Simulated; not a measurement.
## Structure relaxation of PtS2

These are results of an electronic-structure code, DFT PBE, scalar-relativistic, plane waves, PAW, not measurements. Cutoff 420 eV, Γ-centred k mesh, Gaussian smearing, no spin polarisation in the final step.

PtS2 was placed on the sites of a reported Hg2Rh cell (P4/mmm, No. 123), with Pt in place of Rh, S in place of Hg, at a guessed volume.

```
CELL_PARAMETERS angstrom
4.35361 0.00000 0.00000
0.00000 4.35361 0.00000
0.00000 0.00000 2.86797
ATOMIC_POSITIONS crystal
Pt 0.00000 0.00000 0.00000
S 0.00000 0.50000 0.50000
S 0.50000 0.00000 0.50000
```

Cell and atoms relax at zero pressure; the relaxation can't lower the symmetry of the start.

The zero of energy is the elements' standard structures at the same level; no fitted shifts are applied.

Task: What does it relax into?

Result: It keeps P4/mmm (No. 123). Conventional cell: a = 3.978 Å, c = 3.346 Å. Pt has 8 S at 2.60 Å; around S lie 4 Pt at 2.60 Å and 4 S at 2.81 Å.

```cif
data_structure
_symmetry_space_group_name_H-M 'P4/mmm'
_symmetry_Int_Tables_number 123
_cell_length_a 3.9782
_cell_length_b 3.9782
_cell_length_c 3.3460
_cell_angle_alpha 90.000
_cell_angle_beta 90.000
_cell_angle_gamma 90.000
_cell_volume 52.95
loop_
_atom_site_label
_atom_site_type_symbol
_atom_site_symmetry_multiplicity
_atom_site_Wyckoff_symbol
_atom_site_fract_x
_atom_site_fract_y
_atom_site_fract_z
_atom_site_occupancy
Pt1 Pt 1 a 0.00000 0.00000 0.00000 1
S1 S 2 e 0.00000 0.50000 0.50000 1
```

Task: What are its volume, energy, density and gap?

Result: The volume per atom is 17.65 Å³. The density is 8.13 g/cm³ and the energy over the elements is 0.44 eV/atom. The gap on the 10×10×16 mesh is 0 eV (a metal).

The final run used a 10×10×16 mesh on its 3-atom cell and 0.10 eV smearing. The k mesh leaves about 4 meV/atom of noise in metals. Spin–orbit coupling is left out. Symmetry constrained the relaxation, so the result can be a saddle point. The steps took about 90 core-seconds in all.

This form isn't the usual stable structure of the compound.

Cost: 2 runs of about 1.5 core-minutes in all, on Arm Neoverse V2 (shared hosts).